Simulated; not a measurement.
**Two states of YbMn2Bi2**

```yaml
crystal:
  lattice:
    - [2.30878, 3.99893, 0.00000]
    - [-2.30878, 3.99893, 0.00000]
    - [0.00000, 0.00000, 7.47021]
  atoms:
    - { symbol: Yb, position: [0.00000, 0.00000, 0.00000] }
    - { symbol: Bi, position: [0.66670, 0.66660, 0.24119] }
    - { symbol: Bi, position: [0.33330, 0.33340, 0.75881] }
    - { symbol: Mn, position: [0.66670, 0.66660, 0.63080] }
    - { symbol: Mn, position: [0.33330, 0.33340, 0.36920] }
```

Method: PBE, with U_eff = 1.35 eV on Mn d, U_eff = 4.88 eV on Yb f (all-electron-ortho-atomic projectors); PAW, plane waves to 420 eV, 6×6×3 Γ-centred mesh, fermi-dirac occupations (width 0.1 eV), atoms fixed.

State A: Mn4 down, Mn5 up (collinear spin). State B: Mn4 up, Mn5 up (collinear spin).

Compare the two self-consistent states.

State A is lower by 76.7 meV an atom at zero smearing; in free energy at this smearing B lies +71.4 meV an atom from A.

| state | free energy (meV/atom) | largest moment in a small sphere (μB) | net moment (μB/cell) | gap on mesh (eV) | pressure (GPa) | largest force (eV/Å) |
| --- | --- | --- | --- | --- | --- | --- |
| A | 0.0 | 4.29 | 0.00 | 0.16 | 1.5 | 0.40 |
| B | 71.4 | 4.35 | 9.49 | metal | 2.5 | 0.15 |

Origin: a known structure type with other elements, at an estimated volume, so it need not be a known compound. Caveats: the gap is not wide against the smearing.

Cost: of two timed runs behind this (inputs of 5 atoms), the shorter took 2.2 min of wall time and the longer 3.9 min, on one thread (processor not recorded). The program was a development build.
